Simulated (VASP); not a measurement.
# Li (Im-3m) in VASP: notebook, part 2 of 2

VASP 6.6.1.

## Step 3: Electric field gradients, PBE (volume scaled by 1.04, PAW files)

The input, INCAR:

```
SYSTEM = Li
ALGO     = Normal         ! electronic algorithm
EDIFF    = 1E-8           ! SCF threshold, eV
ENCUT    = 520            ! plane-wave cutoff, eV
GGA      = PE             ! functional
ISIF     = 2              ! what is computed and relaxed
ISMEAR   = -1             ! smearing method
LASPH    = .TRUE.         ! aspherical terms in the spheres
LCHARG   = .FALSE.        ! write CHGCAR
LEFG     = .TRUE.       
LREAL    = .FALSE.        ! projectors in reciprocal space
LWAVE    = .FALSE.        ! write WAVECAR
NBANDS   = 8              ! bands
NELM     = 100            ! most SCF steps
PREC     = Accurate       ! precision mode
SIGMA    = 0.03           ! smearing width, eV
```

The input, KPOINTS:

```
k-points
0
G
  14 14 14
  0 0 0
```

The input, POSCAR:

```
Li
1.0
   -1.7403602788      1.7403602788      1.7403602788
    1.7403602788     -1.7403602788      1.7403602788
    1.7403602788      1.7403602788     -1.7403602788
Li
1
Direct
    0.0000000000      0.0000000000      0.0000000000
```

Potentials or basis: VASP PAW PBE potentials, release 64 (Li_sv).

Command:

```
$ cat potpaw_PBE.64/Li_sv/POTCAR > POTCAR
$ mpirun -np 1 vasp_std > vasp.out
```

OUTCAR:

```text
SYSTEM = Li
   EDIFF = 1E-8
   ENCUT = 520
   GGA = PE
   ISIF = 2
   ISMEAR = -1
   LASPH = .TRUE.
   LREAL = .FALSE.
   NELM = 100
   PREC = Accurate

 ion  position               nearest neighbor table
   1  0.000  0.000  0.000-

  LATTYP: Found a body centered cubic cell.
 ALAT       =     3.4807205576

  Lattice vectors:

 A1 = (  -1.7403602788,   1.7403602788,   1.7403602788)
 A2 = (   1.7403602788,  -1.7403602788,   1.7403602788)
 A3 = (   1.7403602788,   1.7403602788,  -1.7403602788)

Analysis of symmetry for initial positions (statically):
=====================================================================
 Subroutine PRICEL returns:
 Original cell was already a primitive cell.

 Routine SETGRP: Setting up the symmetry group for a
 body centered cubic supercell.

 Subroutine GETGRP returns: Found 48 space group operations
 (whereof 48 operations were pure point group operations)
 out of a pool of 48 trial point group operations.

The static configuration has the point symmetry O_h .

Analysis of symmetry for dynamics (positions and initial velocities):
=====================================================================
 Subroutine PRICEL returns:
 Original cell was already a primitive cell.

 Routine SETGRP: Setting up the symmetry group for a
 body centered cubic supercell.

 Subroutine GETGRP returns: Found 48 space group operations
 (whereof 48 operations were pure point group operations)
 out of a pool of 48 trial point group operations.

The dynamic configuration has the point symmetry O_h .

 Subroutine INISYM returns: Found 48 space group operations
 (whereof 48 operations are pure point group operations),
 and found     1 'primitive' translations
[... 153 lines left out ...]
      4      14.7147      0.00000
      5      14.7148      0.00000
      6      19.4060      0.00000
      7      19.4060      0.00000
      8      19.4060      0.00000
[... 243 lines left out ...]
 k-point    24 :       0.3571    0.2857   -0.0000
  band No.  band energies     occupation
      1     -46.0610      2.00000
      2       2.2637      0.00000
      3       3.2939      0.00000
      4       6.5579      0.00000
      5      10.8385      0.00000
      6      18.4914      0.00000
      7      19.6002      0.00000
      8      19.8266      0.00000

 [... further k-points ...]

------------------------ aborting loop because EDIFF is reached ----------------------------------------

  FORCE on cell =-STRESS in cart. coord.  units (eV):
  Direction    XX          YY          ZZ          XY          YZ          ZX
  --------------------------------------------------------------------------------------
  -------------------------------------------------------------------------------------
  Total       -0.0745424     -0.0745424     -0.0745424     -0.0000000     -0.0000000      0.0000000
  in kB       -5.6641716     -5.6641716     -5.6641716     -0.0000000     -0.0000000      0.0000000
  external PRESSURE =      -5.6641716 kB  Pullay stress =       0.0000000 kB

 VOLUME and BASIS-vectors are now :
 -----------------------------------------------------------------------------
  energy-cutoff  :      520.00
  volume of cell :       21.09
      direct lattice vectors                 reciprocal lattice vectors
    -1.740360279  1.740360279  1.740360279     0.000000000  0.287296835  0.287296835
     1.740360279 -1.740360279  1.740360279     0.287296835  0.000000000  0.287296835
     1.740360279  1.740360279 -1.740360279     0.287296835  0.287296835  0.000000000

 POSITION                                       TOTAL-FORCE (eV/Angst)
 -----------------------------------------------------------------------------------
      0.00000      0.00000      0.00000         0.000000      0.000000      0.000000
 -----------------------------------------------------------------------------------
    total drift:                               -0.000000      0.000000     -0.000000

  FREE ENERGIE OF THE ION-ELECTRON SYSTEM (eV)
  ---------------------------------------------------
  free  energy   TOTEN  =        -1.9026922646 eV

  energy  without entropy=       -1.9004307073  energy(sigma->0) =       -1.90156149

 Electric field gradients (V/A^2)
---------------------------------------------------------------------
 ion       V_xx      V_yy      V_zz      V_xy      V_xz      V_yz
---------------------------------------------------------------------
   1      -0.000     0.000     0.000     0.005     0.005     0.005
---------------------------------------------------------------------

 Electric field gradients after diagonalization (V/A^2)
 (convention: |V_zz| > |V_xx| > |V_yy|)
----------------------------------------------------------------------
 ion       V_xx      V_yy      V_zz     asymmetry (V_yy - V_xx)/ V_zz
----------------------------------------------------------------------
   1      -0.005    -0.005     0.010       0.000
----------------------------------------------------------------------

           NMR quadrupolar parameters

 Cq : quadrupolar parameter    Cq=e*Q*V_zz/h
 eta: asymmetry parameters     (V_yy - V_xx)/ V_zz
 Q  : nuclear electric quadrupole moment in mb (millibarn)
----------------------------------------------------------------------
 ion       Cq(MHz)       eta       Q (mb)
----------------------------------------------------------------------
   1       0.000       0.000       1.000
----------------------------------------------------------------------
```

OSZICAR:

```text
N       E                     dE             d eps       ncg     rms          rms(c)
DAV:   1    -0.686355485189E-01   -0.68636E-01   -0.70469E+02  1688   0.257E+02
DAV:   2    -0.187990319200E+01   -0.18113E+01   -0.17848E+01  2384   0.359E+01
DAV:   3    -0.190398525739E+01   -0.24082E-01   -0.23996E-01  1864   0.330E+00
DAV:   4    -0.190437040682E+01   -0.38515E-03   -0.38512E-03  2496   0.346E-01
DAV:   5    -0.190437209975E+01   -0.16929E-05   -0.16929E-05  1912   0.185E-02    0.232E-01
DAV:   6    -0.190324555314E+01    0.11265E-02   -0.28316E-04  2696   0.670E-02    0.131E-01
DAV:   7    -0.190269639249E+01    0.54916E-03   -0.66051E-04  2600   0.101E-01    0.272E-02
DAV:   8    -0.190269607230E+01    0.32019E-06   -0.67879E-06  1896   0.187E-02    0.120E-03
DAV:   9    -0.190269341586E+01    0.26564E-05   -0.30762E-07  2520   0.502E-03    0.346E-04
DAV:  10    -0.190269234800E+01    0.10679E-05   -0.23918E-08  1872   0.103E-03    0.144E-04
DAV:  11    -0.190269229125E+01    0.56751E-07   -0.11633E-09  1024   0.322E-04    0.357E-05
DAV:  12    -0.190269227028E+01    0.20965E-07   -0.21620E-10   920   0.143E-04    0.754E-06
DAV:  13    -0.190269226465E+01    0.56389E-08   -0.83285E-11   856   0.739E-05
   1 F= -.19026923E+01 E0= -.19015615E+01  d E =-.226156E-02
```

Wall time 4.6 s (1 thread of Intel Xeon 6975P-C (Granite Rapids), shared host); peak memory 0.13 GiB.

What came out:

* Free energy: -1.9027 eV
* Band gap on the k mesh: none (metal or under the smearing width)

Electric field gradients, principal values (V/Å²):
```csv
atom,Vxx,Vyy,Vzz
1 Li,-0.005,-0.005,0.010
```

Caveat: the cutoff is under 1.25 times the usual one of these potentials, so pressure, stress and relaxed cells hold a basis-set (Pulay) error.
